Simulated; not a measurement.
**Computed properties of Al₄SbP₃ (ordering on wurtzite)**

All numbers come from an electronic-structure code. (Calculated; non-magnetic; the phase may be known or hypothetical.)

The cell is an ordered 8-atom cell of Al₄SbP₃ on the wurtzite lattice (P3m1); cell and atoms were relaxed with r2SCAN. The symmetry is P3m1 (No. 156, trigonal); a = 3.983 Å, c = 13.143 Å in the conventional setting, 22.57 Å³ an atom. P has 4 Al at 2.39–2.41 Å; P has 4 Al at 2.37–2.42 Å; P has 4 Al at 2.39–2.42 Å; Sb has 4 Al at 2.56–2.65 Å; Al has 4 P at 2.39–2.42 Å; Al has 1 P at 2.37 Å and 3 Sb at 2.56 Å; Al has 3 P at 2.41 Å and 1 Sb at 2.65 Å.

```xyz
8
Lattice="3.9826 0.0000 0.0000 -1.9913 3.4490 0.0000 0.0000 0.0000 13.1432" Properties=species:S:1:pos:R:3 pbc="T T T"
P     1.9913    1.1497   -0.1467
P     1.9913    1.1497    6.7320
P     0.0000    2.2994    9.8604
Sb    0.0000    2.2994    3.2407
Al    1.9913    1.1497   10.6099
Al    1.9913    1.1497    4.3574
Al    0.0000    2.2994    7.4745
Al    0.0000    2.2994    0.5872
```

Relaxed lattice by functional, symmetry kept:
```tsv
functional	k mesh	a (Å)	c (Å)	volume (Å³/atom)
PBE	12×12×2	4.004	13.217	22.94
r2SCAN	6×6×2	3.983	13.143	22.57
```

On this one geometry the levels give:

| level | k mesh | gap (eV) | kind | edges | least direct gap (eV) |
| --- | --- | --- | --- | --- | --- |
| PBE | 12×12×2 | 0.37 | indirect | Γ → M | 0.46 |
| PBE+SOC | 12×12×2 | 0.16 | indirect | Γ → M | 0.25 |
| r2SCAN | 12×12×2 | 0.62 | indirect | Γ → M | 0.86 |
| HSE06 | 6×6×2 | 0.93 | indirect | Γ → M | 1.10 |
| PBE0 | 6×6×2 | 1.58 | indirect | Γ → M | 1.75 |

PBE, PBE+SOC: smearing of 0.02 eV; the others have fixed occupations.
Wave cutoffs: 420 eV, 500 eV (r2SCAN).

HSE06 gives an indirect gap of 0.93 eV, from Γ to M; the least direct gap is 1.10 eV at Γ. Spin-orbit coupling changes the PBE gap by -0.209 eV, to 0.16 eV.

r2SCAN covers 46 % of the step from PBE to HSE06, while HSE06 needs about 10 times r2SCAN's rough cost (on a coarser mesh). Spin-orbit coupling moves the least or the direct gap by up to 0.21 eV, so it has to be included where a tenth of an eV counts. Among these functionals the gap stays indirect.

Only the levels marked +SOC include spin-orbit coupling.

Small gaps with spin-orbit coupling can be splittings of inverted bands, not the fundamental gap; semilocal functionals often invert bands that the real crystal keeps in order.

Time and hardware: 7 timed runs behind this (inputs of 8 atoms) took 13 s to 2.5 min of wall time each (median 39 s), on 4 threads of Arm Neoverse V2. Of these: PBE band structure, 13 s; r2SCAN single point, 15 s; r2SCAN relaxation, 19 s; PBE relaxation, 39 s; HSE06 single point, 2.5 min; PBE0 single point, 2.5 min. Launch command: `dft run input.yaml --threads 4 --pin off --max-ram 6451MiB --backend cpu --events-out ev --progress --plain --runs-dir out`. Each time covers all that its run computed. The hosts were shared, so the times are rough. The program was a development build.
